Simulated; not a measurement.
Crystal: GaF.

```xyz
2
Lattice="2.8877 0.0000 0.0000 0.0000 2.8877 0.0000 0.0000 0.0000 3.9161" Properties=species:S:1:pos:R:3 pbc="T T T"
Ga    0.0000    0.0000    0.0000
F     1.4438    1.4438    1.9581
```

The cell was built by a generator and needn't be a form met in nature.

| Item | Value |
| --- | --- |
| Program | unnamed code |
| Task | relaxation of cell and atoms |
| Functional | PBE0 |
| Potentials or basis | built-in PAW |
| Cutoff | 420 eV (not typed: the program's choice for these potentials) |
| k mesh | 5 × 5 × 4 |
| Occupations | fermi-dirac, width 0.05 eV |
| Spin | no spin polarisation |

At the start: volume 16.33 Å³/atom.

Problem. Where does the relaxation end?

Solution. It ends after 12 steps and the volume is 15.65 Å³/atom (-4.1 %); space group P4/mmm (No. 123, to 0.05 Å).

The path:
```csv
step,energy change (eV),largest force (eV/Å),volume (Å³)
1,0.0000,0.0000,32.65
2,-0.1304,0.0000,31.19
3,-0.2077,0.0000,30.14
4,-0.2511,0.0000,30.26
5,-0.2585,0.0000,30.92
6,-0.2587,0.0000,30.84
7,-0.2673,0.0000,30.84
8,-0.2691,0.0000,31.14
9,-0.2691,0.0000,31.26
10,-0.2700,0.0000,31.26
11,-0.2700,0.0000,31.30
12,-0.2700,0.0000,31.30
```

Final structure:
```
Ga F
1.0
     3.12373    0.00000    0.00000
     0.00000    3.12373    0.00000
     0.00000    0.00000    3.20798
Ga F
1 1
Direct
  0.00000 0.00000 0.00000
  0.50000 0.50000 0.50000
```

Caveat: the k mesh is coarse (spacing up to 0.44 Å⁻¹), so the values aren't converged, least of all with exact exchange; the plane-wave basis is chosen anew once the cell has moved, so the energies of steps on either side of that aren't comparable; the PAW data sets come from PBE, with cores solved anew for the run's functional, which leaves a small shift of forces and pressure.

The PBE0 cell relaxation behind this (2 atoms in its input) needed 75 s (wall time) on one NVIDIA H100 GPU, with 2 threads of AMD EPYC 7R13 (Zen 3). The host was shared, so the time is rough. The program was a development build.
